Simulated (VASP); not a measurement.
# HfSiO4 (Cmcm) in VASP: further runs

Runs on HfSiO4. Level: PBE. Tasks: relaxation of cell and atoms.

Everything below comes from runs of VASP 6.6.1. Logs are shortened: lines on timing, memory, paths and dates and some standing lists are left out, and cuts for length are marked.

**1. The crystal as given**

The structure is orthorhombic, space group Cmcm (No. 63). Conventional cell: a = 6.700 Å, b = 6.000 Å, c = 6.700 Å, α = 90.00°, β = 90.00°, γ = 90.00°. Hf (site symmetry m2m) has 4 O at 2.06 to 2.26 Å as nearest neighbours. Si (site symmetry m2m) has 4 O at 1.56 to 1.58 Å as nearest neighbours. O (site symmetry m) is surrounded by 1 Si at 1.56 Å. Around O (site symmetry m) lie 1 Si at 1.58 Å.

The cell was built by a generator and needn't be a form met in nature.

**2. Relaxation of cell and atoms, PBE**

The input, INCAR:

```
PREC     = Normal         # precision mode
ENCUT    = 520            # plane-wave cutoff, eV
EDIFF    = 1E-4           # SCF threshold, eV
ISMEAR   = 0              # smearing method
SIGMA    = 0.15           # smearing width, eV
LREAL    = Auto         
LASPH    = True           # aspherical terms in the spheres
NELM     = 60             # most SCF steps
ALGO     = Fast           # electronic algorithm
ISIF     = 3              # what is computed and relaxed
LWAVE    = False          # write WAVECAR
LCHARG   = False          # write CHGCAR
GGA      = PE             # functional
IBRION   = 2              # ionic algorithm
NSW      = 24             # ionic steps
EDIFFG   = -0.08          # ionic threshold
KPAR     = 2
```

The input, KPOINTS:

```
Automatic mesh
0
Gamma
  3 3 2
```

The input, POSCAR:

```
HfSiO4
1.0
    3.3500000000     -3.0000000000      0.0000000000
    3.3500000000      3.0000000000      0.0000000000
    0.0000000000      0.0000000000      6.7000000000
Hf Si O
2 2 8
Direct
    0.6524000000      0.3476000000      0.2500000000
    0.3476000000      0.6524000000      0.7500000000
    0.8444000000      0.1556000000      0.7500000000
    0.1556000000      0.8444000000      0.2500000000
    0.8050000000      0.8150000000      0.7500000000
    0.1850000000      0.1950000000      0.7500000000
    0.6950000000      0.3050000000      0.5550000000
    0.6950000000      0.3050000000      0.9450000000
    0.1950000000      0.1850000000      0.2500000000
    0.8150000000      0.8050000000      0.2500000000
    0.3050000000      0.6950000000      0.0550000000
    0.3050000000      0.6950000000      0.4450000000
```

Potentials or basis: VASP PAW PBE potentials, release 64 (Hf_pv, Si, O).

Command:

```bash
cat potpaw_PBE.64/Hf_pv/POTCAR potpaw_PBE.64/Si/POTCAR potpaw_PBE.64/O/POTCAR > POTCAR
mpirun -np 2 vasp_std > vasp.out
```

OUTCAR:

```text
PREC = Normal
   ENCUT = 520
   EDIFF = 1E-4
   ISMEAR = 0
   LREAL = Auto
   LASPH = True
   NELM = 60
   ISIF = 3
   GGA = PE
   IBRION = 2
   NSW = 24
   EDIFFG = -0.08

 ion  position               nearest neighbor table
   1  0.652  0.348  0.250-   7 2.06   8 2.06   9 2.26  10 2.26  11 2.46  12 2.46   9 2.47  10 2.47
                             4 2.98   4 3.02   4 3.35   4 3.35   2 3.82   2 3.82
   2  0.348  0.652  0.750-  11 2.06  12 2.06   5 2.26   6 2.26   7 2.46   8 2.46   6 2.47   5 2.47
                             3 2.98   3 3.02   3 3.35   3 3.35   1 3.82   1 3.82
   3  0.844  0.156  0.750-   5 1.56   6 1.56   7 1.58   8 1.58   2 2.98   2 3.02   2 3.35   2 3.35

   4  0.156  0.844  0.250-   9 1.56  10 1.56  11 1.58  12 1.58   1 2.98   1 3.02   1 3.35   1 3.35

   5  0.805  0.815  0.750-   3 1.56   2 2.26   2 2.47
   6  0.185  0.195  0.750-   3 1.56   2 2.26   2 2.47
   7  0.695  0.305  0.555-   3 1.58   1 2.06   2 2.46
   8  0.695  0.305  0.945-   3 1.58   1 2.06   2 2.46
   9  0.195  0.185  0.250-   4 1.56   1 2.26   1 2.47
  10  0.815  0.805  0.250-   4 1.56   1 2.26   1 2.47
  11  0.305  0.695  0.055-   4 1.58   2 2.06   1 2.46
  12  0.305  0.695  0.445-   4 1.58   2 2.06   1 2.46

  LATTYP: Found a base centered orthorhombic cell.
 ALAT       =     6.0000000000
 B/A-ratio  =     1.1166666667
 C/A-ratio  =     1.1166666667

  Lattice vectors:

 A1 = (  -3.3500000000,  -3.0000000000,   0.0000000000)
 A2 = (   3.3500000000,  -3.0000000000,   0.0000000000)
 A3 = (   0.0000000000,   0.0000000000,   6.7000000000)

Analysis of symmetry for initial positions (statically):
=====================================================================
 Subroutine PRICEL returns:
 Original cell was already a primitive cell.

 Routine SETGRP: Setting up the symmetry group for a
 base centered orthorhombic supercell.

 Subroutine GETGRP returns: Found  8 space group operations
 (whereof  4 operations were pure point group operations)
 out of a pool of  8 trial point group operations.

The static configuration has the point symmetry C_2h.
 The point group associated with its full space group is D_2h.

Analysis of symmetry for dynamics (positions and initial velocities):
=====================================================================
 Subroutine PRICEL returns:
 Original cell was already a primitive cell.

 Routine SETGRP: Setting up the symmetry group for a
 base centered orthorhombic supercell.

 Subroutine GETGRP returns: Found  8 space group operations
 (whereof  4 operations were pure point group operations)
 out of a pool of  8 trial point group operations.

The dynamic configuration has the point symmetry C_2h.
 The point group associated with its full space group is D_2h.

 Subroutine INISYM returns: Found  8 space group operations
 (whereof  4 operations are pure point group operations),
 and found     1 'primitive' translations

----------------------------------------------------------------------------------------

                                     Primitive cell

  volume of cell :     134.6700

  direct lattice vectors                    reciprocal lattice vectors
     3.350000000 -3.000000000  0.000000000     0.149253731 -0.166666667  0.000000000
     3.350000000  3.000000000  0.000000000     0.149253731  0.166666667  0.000000000
     0.000000000  0.000000000  6.700000000     0.000000000  0.000000000  0.149253731

  length of vectors
     4.496943406  4.496943406  6.700000000     0.223728528  0.223728528  0.149253731

  position of ions in fractional coordinates (direct lattice)
     0.652400000  0.347600000  0.250000000
     0.347600000  0.652400000  0.750000000
     0.844400000  0.155600000  0.750000000
     0.155600000  0.844400000  0.250000000
     0.805000000  0.815000000  0.750000000
     0.185000000  0.195000000  0.750000000
     0.695000000  0.305000000  0.555000000
     0.695000000  0.305000000  0.945000000
     0.195000000  0.185000000  0.250000000
     0.815000000  0.805000000  0.250000000
     0.305000000  0.695000000  0.055000000
     0.305000000  0.695000000  0.445000000

  ion indices of the primitive-cell ions
   primitive index   ion index
                 1           1
                 2           2
                 3           3
                 4           4
                 5           5
                 6           6
                 7           7
                 8           8
                 9           9
                10          10
                11          11
                12          12

----------------------------------------------------------------------------------------

 KPOINTS: Automatic mesh

Automatic generation of k-mesh.
 Grid dimensions read from file:
 generate k-points for:    3    3    2

 Generating k-lattice:

  Cartesian coordinates                     Fractional coordinates (reciprocal lattice)
     0.049751244 -0.055555556  0.000000000     0.333333333  0.000000000  0.000000000
     0.049751244  0.055555556  0.000000000     0.000000000  0.333333333  0.000000000
     0.000000000  0.000000000  0.074626866     0.000000000  0.000000000  0.500000000

  Length of vectors
     0.074576176  0.074576176  0.074626866

  Shift w.r.t. Gamma in fractional coordinates (k-lattice)
     0.000000000  0.000000000  0.000000000

 Subroutine IBZKPT returns following result:
 ===========================================

 Found      8 irreducible k-points:

 Following reciprocal coordinates:
            Coordinates               Weight
  0.000000  0.000000  0.000000      1.000000
  0.333333  0.000000  0.000000      4.000000
  0.333333  0.333333  0.000000      2.000000
 -0.333333  0.333333  0.000000      2.000000
  0.000000  0.000000  0.500000      1.000000
  0.333333  0.000000  0.500000      4.000000
  0.333333  0.333333  0.500000      2.000000
 -0.333333  0.333333  0.500000      2.000000
   k-points           NKPTS =      8   k-points in BZ     NKDIM =      8   number of bands    NBANDS=     45
   number of dos      NEDOS =    301   number of ions     NIONS =     12
   total plane-waves  NPLWV =  31360
   dimension x,y,z NGX =    28 NGY =   28 NGZ =   40
   dimension x,y,z NGXF=    56 NGYF=   56 NGZF=   80
   ions per type =               2   2   8
   NGX,Y,Z   is equivalent  to a cutoff of  10.35, 10.35,  9.93 a.u.
   NGXF,Y,Z  is equivalent  to a cutoff of  20.70, 20.70, 19.85 a.u.
 SYSTEM =  unknown system
   PREC   = normal    normal or accurate (medium, high low for compatibility)
   ISTART =      0    job   : 0-new  1-cont  2-samecut
   ICHARG =      2    charge: 1-file 2-atom 10-const
   ISPIN  =      1    spin polarized calculation?
   LNONCOLLINEAR =      F non collinear calculations
   LSORBIT =      F    spin-orbit coupling
   LASPH  =      T    aspherical Exc in radial PAW
   ENCUT  =  520.0 eV  38.22 Ry    6.18 a.u.   8.36  8.36 12.46*2*pi/ulx,y,z
   NELM   =     60;   NELMIN=  2; NELMDL= -5     # of ELM steps
   EDIFF  = 0.1E-03   stopping-criterion for ELM
   LREAL  =      T    real-space projection
   EDIFFG = -.8E-01   stopping-criterion for IOM
   NSW    =     24    number of steps for IOM
   IBRION =      2    ionic relax: 0-MD 1-quasi-New 2-CG
   NFREE  =      1    steps in history (QN), initial steepest desc. (CG)
   ISIF   =      3    stress and relaxation
   ISYM   =      2    0-nonsym 1-usesym 2-fastsym
   POTIM  = 0.5000    time-step for ionic-motion
   TEBEG  =    0.0;   TEEND  =   0.0 temperature during run
   PSTRESS=    0.0 pullay stress
   NELECT =      76.0000    total number of electrons
   NUPDOWN=      -1.0000    fix difference up-down
   EMIN   =  10.00;   EMAX   =-10.00  energy-range for DOS
   EFERMI =   0.00;   METHOD = LEGACY
   ISMEAR =     0;   SIGMA  =   0.15  broadening in eV -4-tet -1-fermi 0-gaus
   EFERMI_NEDOS =   21; number of points for ismear=-14 and -15
   IALGO  =     68    algorithm
   IMIX   =      4    mixing-type and parameters
     AMIX     =   0.40;   BMIX     =  1.00
     AMIX_MAG =   1.60;   BMIX_MAG =  1.00
  volume/ion in A,a.u.               =      11.22        75.73
  Fermi-wavevector in a.u.,A,eV,Ry     =   1.352869  2.556552 24.902124  1.830254
  Thomas-Fermi vector in A             =   2.480172
   LORBIT       =      0    0 simple, 1 ext, 2 COOP (PROOUT), +10 PAW based schemes
   GGA     = PE    functional components
   LHFCALC =     F    Hartree Fock is set to
   AEXX    =    0.0000 exact exchange contribution
   IVDW    =     0    specifies the selected vdW correction
   LEPSILON=     F    determine dielectric tensor
   LRPA    =     F    only Hartree local field effects (RPA)
 conjugate gradient relaxation of ions
 non-spin polarized calculation
 RMM-DIIS sequential band-by-band and
 Gauss-broadening in eV      SIGMA  =   0.15
  energy-cutoff  :      520.00
  volume of cell :      134.67
 maximum number of plane-waves:      3652
   NGX = 17   NGY = 17   NGZ = 25

--------------------------------------- Ionic step        1  -------------------------------------------

 number of electron      76.0000023 magnetization

 Free energy of the ion-electron system (eV)
  ---------------------------------------------------
  ext. energy  EPLUGINS =         0.00000000
  ---------------------------------------------------
  free energy    TOTEN  =      -105.28800996 eV

  energy without entropy =     -105.28800996  energy(sigma->0) =     -105.28800996

------------------------ aborting loop because EDIFF is reached ----------------------------------------

  FORCE on cell =-STRESS in cart. coord.  units (eV):
  Direction    XX          YY          ZZ          XY          YZ          ZX
  --------------------------------------------------------------------------------------
  -------------------------------------------------------------------------------------
  Total        3.8390934      8.7717607      1.6784517      0.0000000      0.0000000      0.0000000
  in kB       45.6739314    104.3581806     19.9686438      0.0000000      0.0000000      0.0000000
  external PRESSURE =      56.6669186 kB  Pullay stress =       0.0000000 kB
[... 119 lines left out ...]
  FREE ENERGIE OF THE ION-ELECTRON SYSTEM (eV)
  ---------------------------------------------------
  free  energy   TOTEN  =      -105.9618033474 eV

  energy  without entropy=     -105.9618033474  energy(sigma->0) =     -105.96180335

[... ionic steps 4 to 12 ...]

--------------------------------------- Ionic step       13  -------------------------------------------

 number of electron      75.9999942 magnetization

------------------------ aborting loop because EDIFF is reached ----------------------------------------

  FORCE on cell =-STRESS in cart. coord.  units (eV):
  Direction    XX          YY          ZZ          XY          YZ          ZX
  --------------------------------------------------------------------------------------
  -------------------------------------------------------------------------------------
  Total       -0.9201440      0.5681793      1.1726065      0.0000000      0.0000000      0.0000000
  in kB      -11.0243243      6.8074051     14.0490986      0.0000000      0.0000000      0.0000000
  external PRESSURE =       3.2773931 kB  Pullay stress =       0.0000000 kB
[... 77 lines left out ...]
  energy  without entropy=     -106.8717075766  energy(sigma->0) =     -106.87170758

--------------------------------------- Ionic step       15  -------------------------------------------

 number of electron      75.9999946 magnetization

 Free energy of the ion-electron system (eV)
  ---------------------------------------------------
  ext. energy  EPLUGINS =         0.00000000
  ---------------------------------------------------
  free energy    TOTEN  =      -106.87369805 eV

  energy without entropy =     -106.87369805  energy(sigma->0) =     -106.87369805

 E-fermi :   3.8508     XC(G=0): -10.9130

 val. band max:        3.0943073144   @ k =  -0.3333   0.3333   0.0000
 cond. band min:       7.8259563459   @ k =   0.3333   0.3333   0.0000
 fundamental gap:      4.7316490315
 Fermi energy:         3.8508056065

 k-point     1 :       0.0000    0.0000    0.0000
  band No.  band energies     occupation
      1     -26.7829      2.00000
      2     -26.7195      2.00000
      3     -26.6910      2.00000
      4     -26.5988      2.00000
      5     -26.5819      2.00000
      6     -26.5051      2.00000
[... 412 lines left out ...]
  FREE ENERGIE OF THE ION-ELECTRON SYSTEM (eV)
  ---------------------------------------------------
  free  energy   TOTEN  =      -106.8736980488 eV

  energy  without entropy=     -106.8736980488  energy(sigma->0) =     -106.87369805

 reached required accuracy - stopping structural energy minimisation
```

It took 2.2 min on 2 MPI ranks of Intel Xeon Platinum 8488C (Sapphire Rapids), shared host; peak memory 0.19 GiB.

What came out:

| Item | Value |
| --- | --- |
| Free energy | -106.8737 eV |
| Relaxed volume | 11.15 Å³/atom |
| Relaxed cell | a = 4.547 Å, b = 4.547 Å, c = 6.486 Å, α = 90.00°, β = 90.00°, γ = 86.19° |
| Space group after relaxing (to 0.05 Å) | Cmcm (No. 63) |
| Energy gained by relaxing | 132.1 meV/atom |
| Ionic steps | 15 |
| Pressure after relaxing | 0.3 GPa |
| Largest force after relaxing | 0.066 eV/Å |
| Band gap on the k mesh | 4.73 eV, indirect (least direct gap 4.89 eV) |

Forces on the atoms (eV/Å):
```
Hf   0.000 -0.014  0.000
Hf   0.000  0.014  0.000
Si   0.000 -0.046  0.000
Si   0.000  0.046  0.000
O   -0.042  0.027  0.000
O    0.042  0.027  0.000
O    0.000 -0.037 -0.055
O    0.000 -0.037  0.055
O    0.042 -0.027  0.000
O   -0.042 -0.027  0.000
O    0.000  0.037 -0.055
O    0.000  0.037  0.055
```

The path:
```tsv
step	energy change (eV)	largest force (eV/Å)	pressure (GPa)	volume (Å³)
1	0.0000	3.6139	5.67	134.67
2	0.8438	3.2918	-15.54	142.53
3	-0.6738	1.4929	-5.32	137.49
4	-1.0891	1.3589	0.04	132.58
5	-1.0945	1.4573	0.85	131.98
6	-1.2971	1.2772	5.85	129.89
7	-1.3049	0.9693	4.98	130.21
8	-1.4984	0.5420	0.65	133.29
9	-1.5141	0.5896	-3.12	136.26
10	-1.5268	0.5491	-2.05	135.15
11	-1.5801	0.2206	-0.40	134.22
12	-1.5801	0.2200	-0.42	134.23
13	-1.5799	0.4521	0.33	133.73
14	-1.5837	0.1009	-0.07	133.98
15	-1.5857	0.0665	0.32	133.81
```

Final structure:
```xyz
12
Lattice="3.3204 -3.1067 0.0000 3.3204 3.1067 0.0000 0.0000 0.0000 6.4859" Properties=species:S:1:pos:R:3 pbc="T T T"
Hf    3.3204   -0.6236    1.6215
Hf    3.3204    0.6236    4.8644
Si    3.3204   -2.2711    4.8644
Si    3.3204    2.2711    1.6215
O     5.3206   -0.0957    4.8644
O     1.3202   -0.0957    4.8644
O     3.3204   -1.2075    3.5994
O     3.3204   -1.2075    6.1294
O     1.3202    0.0957    1.6215
O     5.3206    0.0957    1.6215
O     3.3204    1.2075    0.3565
O     3.3204    1.2075    2.8865
```

Levels at points of the mesh, in eV from the valence-band top:
```tsv
k point	band 35	band 36	band 37	band 38	band 39	band 40	band 41	band 42
(0.00, 0.00, 0.00)	-0.77	-0.68	-0.61	-0.24	5.42	5.50	5.77	5.86
(0.00, 0.00, 0.50)	-1.02	-1.02	-0.68	-0.68	5.45	5.45	5.96	5.96
```

Caveat: the k mesh is coarse (spacing up to 0.47 Å⁻¹), so the values aren't converged; spin-orbit coupling is left out, which moves the levels of the heavy elements; an odd mesh through Γ misses points on the zone boundary, where band edges often lie; the relaxation stopped at a loose force limit of 0.08 eV/Å, so its end isn't a converged minimum.

(Part 1 of 3 ends here.)
